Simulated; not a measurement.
**Structures of HRh3: which is lowest?**

Plane-wave DFT with scalar-relativistic PAW potentials, cutoff 420 eV, Γ-centred meshes chosen by cell and gap, Gaussian smearing with energies taken to zero width. Every cell was relaxed (cell and atoms) in a run of its own, within the symmetry of its start. Functional: PBE.

Relaxed structures (starts from databases or built by putting these elements on another compound's sites):
A. Fm-3m, 4 atoms in the computed cell, a = 5.855 Å; sites (symmetry × multiplicity) H m-3m × 4, Rh -43m × 8 + m-3m × 4; start: built
B. Pm-3m, 4 atoms in the computed cell, a = 3.698 Å; sites (symmetry × multiplicity) H m-3m × 1, Rh 4/mm.m × 3; start: built
C. P6_3/mmc, 8 atoms in the computed cell, a = 4.308 Å, c = 5.903 Å; sites (symmetry × multiplicity) H -6m2 × 2, Rh -6m2 × 2 + 3m. × 4; start: built

Rank them by energy. Could pressure change the order?

```tsv
structure	group	E − E(lowest) (meV/atom)	V (Å³/atom)	gap on mesh (eV)
C	P6_3/mmc	0.0	11.86	0.00
A	Fm-3m	283	12.54	0.00
B	Pm-3m	412	12.64	0.00
```

C is lowest, 283 meV/atom under A. The lowest is also the densest of these, so pressure wouldn't bring one of the others in at first order. Other structures may lie lower than all of these, and vibrations aren't counted.

Cost: 3 timed runs behind this (PBE cell relaxation; inputs of 4 to 8 atoms) needed 29 s to 2.4 min of wall time each, on one thread of Arm Neoverse V1. Launch command: `dft run input.yaml --threads 1 --pin off --max-ram 2560MiB --backend cpu --events-out ev --progress --plain --runs-dir out`. The hosts were shared with other jobs. The program was a development build.
